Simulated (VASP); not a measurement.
Here is a VASP 6.6.1 calculation.

The input INCAR:

```
SYSTEM = SiC
PREC = Accurate
ENCUT = 600
EDIFF = 1E-6
ISMEAR = 0
SIGMA = 0.02
LREAL = .False.
LASPH = .True.
NELM = 100
ALGO = Normal
ISIF = 3
LWAVE = .False.
LCHARG = .False.
GGA = PE
IBRION = 2
NSW = 60
EDIFFG = -0.005
LATTICE_CONSTRAINTS = .FALSE. .FALSE. .TRUE.
KPAR = 4
```

File KPOINTS:

```
regular mesh
0
Gamma
  8 6 8
  0 0 0
```

POSCAR

```
SiC
1.0
    3.0787381452      0.0000000000      0.0000000000
    0.0000000000      4.3539932400      0.0000000000
    0.0000000000      0.0000000000      3.0787381452
Si C
2 2
Direct
    0.0000000000      0.0000000000      0.0000000000
    0.5000000000      0.5000000000      0.5000000000
    0.0000000000      0.2500000000      0.5000000000
    0.5000000000      0.7500000000      0.0000000000
```

Potentials or basis: VASP PAW PBE potentials, release 64 (Si, C).

Run with:

```console
$ cat potpaw_PBE.64/Si/POTCAR potpaw_PBE.64/C/POTCAR > POTCAR
$ mpirun -np 4 vasp_std > vasp.out
```

Problem. Estimate the band gap on the k mesh.

Solution. 1.28 eV.

Problem. Estimate the relaxed volume.

Solution. 10.51 Å³/atom.

Problem. What does it give for the space group after relaxing (to 0.05 Å)?

Solution. Imm2 (No. 44).

The path:
| step | energy change (eV) | largest force (eV/Å) | pressure (GPa) | volume (Å³) |
| --- | --- | --- | --- | --- |
| 1 | 0.0000 | 0.0000 | 3.70 | 41.27 |
| 2 | 0.0009 | 0.0000 | 1.27 | 41.75 |
| 3 | 0.0036 | 0.0000 | 0.14 | 42.00 |
| 4 | 0.0041 | 0.0000 | -0.03 | 42.04 |

Caveat: the run breaks the cell's symmetry a little. A k mesh can miss the band edges.

Timing: the PBE cell relaxation behind this (4 atoms in its input) needed 12 s on 4 MPI ranks of Intel Xeon 6975P-C (Granite Rapids). The host was shared, so the time is rough.
